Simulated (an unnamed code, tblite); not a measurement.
## A script for Ca3SbN (GFN1-xTB)

These are simulated results from tblite 0.8.0, not measurements. The cell was built from a prototype and was relaxed with r2SCAN in plane waves (unnamed code). It may be hypothetical. All runs are without spin polarisation.

It is cubic, Pm-3m (No. 221); conventional cell a = 4.847 Å, 22.77 Å³ an atom. Sb is surrounded by 12 Ca at 3.43 Å; N is surrounded by 6 Ca at 2.42 Å; Ca is surrounded by 2 N at 2.42 Å and 4 Sb at 3.43 Å.

tblite solves periodic systems at the zone centre alone, so the script builds a cluster of 2×2×2 conventional cells (40 atoms), which folds in a coarse mesh of k points.

run.py reads:

```python
import json
from ase import Atoms
from ase.build import make_supercell
from ase.units import Bohr, GPa, Hartree
from tblite.interface import Calculator

atoms = Atoms(['Sb', 'N', 'Ca', 'Ca', 'Ca'],
              cell=[[4.84681892, 0.0, 0.0], [0.0, 4.84681892, 0.0], [0.0, 0.0, 4.84681892]],
              scaled_positions=[[0.0, 0.0, 0.0], [0.5, 0.5, 0.5], [0.5, 0.5, 0.0], [0.5, 0.0, 0.5], [0.0, 0.5, 0.5]],
              pbc=True)
cluster = make_supercell(atoms, [[2, 0, 0], [0, 2, 0], [0, 0, 2]])
calc = Calculator('GFN1-xTB', cluster.numbers, cluster.positions / Bohr, lattice=cluster.cell[:] / Bohr, periodic=cluster.pbc)
calc.set('temperature', 0.02 / Hartree)
calc.set('max-iter', 150)
res = calc.singlepoint()
levels = res.get('orbital-energies') * Hartree
nv = round(res.get('orbital-occupations').sum() / 2)
cells = len(cluster) // len(atoms)
out = {'energy_per_cell': res.get('energy') * Hartree / cells, 'homo': levels[nv - 1], 'lumo': levels[nv],
       'stress': (-res.get('virial') * Hartree / cluster.get_volume() / GPa).tolist(), 'charges': res.get('charges')[:len(atoms)].tolist(), 'electrons': 2 * nv / cells}
json.dump(out, open('results.json', 'w'))
for key, value in out.items():
    print(key, value)
```

Command: `python run.py`.

Output:

```
------------------------------------------------------------
  cycle        total energy    energy error   density error
------------------------------------------------------------
      1     -39.89329068062  -3.9723342E+01   1.0353988E+00
      2      130.8913570604   1.7078465E+02   2.5218487E+00
      3     -54.47873728086  -1.8537009E+02   5.5202055E-01
      4     -39.04355010881   1.5435187E+01   9.6651395E-01
      5     -58.52071813414  -1.9477168E+01   2.8358728E-01
      6     -58.86542557758  -3.4470744E-01   2.9413670E-01
      7     -59.47300130483  -6.0757573E-01   2.0264475E-01
      8     -59.67371831841  -2.0071701E-01   1.7250928E-01
      9     -60.16719896333  -4.9348064E-01   7.8380734E-02
     10     -60.29529056068  -1.2809160E-01   5.2351045E-02
     11     -60.29001036570   5.2801950E-03   5.3114564E-02
     12     -60.27957953840   1.0430827E-02   4.1912188E-02
     13     -60.29007712569  -1.0497587E-02   3.1691774E-02
     14     -60.30470183333  -1.4624708E-02   1.3554420E-02
     15     -60.29752762982   7.1742035E-03   1.7920943E-02
     16     -60.30472569911  -7.1980693E-03   1.2452543E-02
     17     -60.30558912191  -8.6342280E-04   1.1621245E-02
     18     -60.30774530158  -2.1561797E-03   7.0879557E-03
     19     -60.30895740311  -1.2121015E-03   1.1091253E-03
     20     -60.30886340542   9.3997693E-05   2.1753670E-03
     21     -60.30897656522  -1.1315980E-04   6.0039795E-04
     22     -60.30897609344   4.7178242E-07   4.9831347E-04
     23     -60.30898248346  -6.3900273E-06   1.0239693E-04
     24     -60.30898273524  -2.5177344E-07   1.9068016E-05
------------------------------------------------------------

energy_per_cell -205.13637624317903
homo -13.145446805341388
lumo -13.118130991008888
stress [[-4.583637682794273, -1.6912397658923299e-06, -1.6912387802119974e-06], [-1.6912397658394337e-06, -4.583637682785459, -1.6912378719564728e-06], [-1.6912387801987858e-06, -1.6912378719997306e-06, -4.583637682795514]]
charges [0.2939313195030965, -0.36867053668730865, 0.024903746561795947, 0.02490374536388329, 0.024903744788189686]
electrons 16.0
```

The cycle table is in hartree for the whole cluster, and the lines after it are in eV (the energy for one cell). The printed stress is in GPa and positive in compression, and the pressure is its mean diagonal.

GFN1-xTB gives a level spacing of 0.03 eV, too small to call a gap. On the same cell, plane-wave PBE (unnamed code, 6×6×6 k points and the special points) gives a gap of 0.40 eV and r2SCAN a gap of 0.75 eV; on shared hosts these took about 4.2 and 10 core-seconds on the 5-atom cell. Spin-orbit coupling, left out in all these runs, can cut or reorder the gap by tenths of an eV, up to about 1 eV with Pb or Bi.

The same script was run on cells scaled at fixed shape and fractional coordinates:

| volume (Å³/atom) | energy (meV/atom) | pressure (GPa, positive in compression) | gap (eV) |
| --- | --- | --- | --- |
| 20.04 | -36.3 | 1.92 | 0.38 |
| 21.41 | -32.5 | -2.48 | 0.18 |
| 22.77 | 0.0 | -4.58 | 0.03 |
| 24.14 | 41.1 | -5.26 | 0.00 |
| 25.50 | 92.3 | -6.72 | 0.00 |

The pressure crosses zero near 20.6 Å³/atom, but the curve is too rough for a fit.

xTB was fitted mostly to molecules, and a small cluster samples few k points, so gaps, pressures and kinks along a curve can be far from a solid's.

Spin-orbit coupling is left out, which matters wherever the heavy atoms make up the band edges.
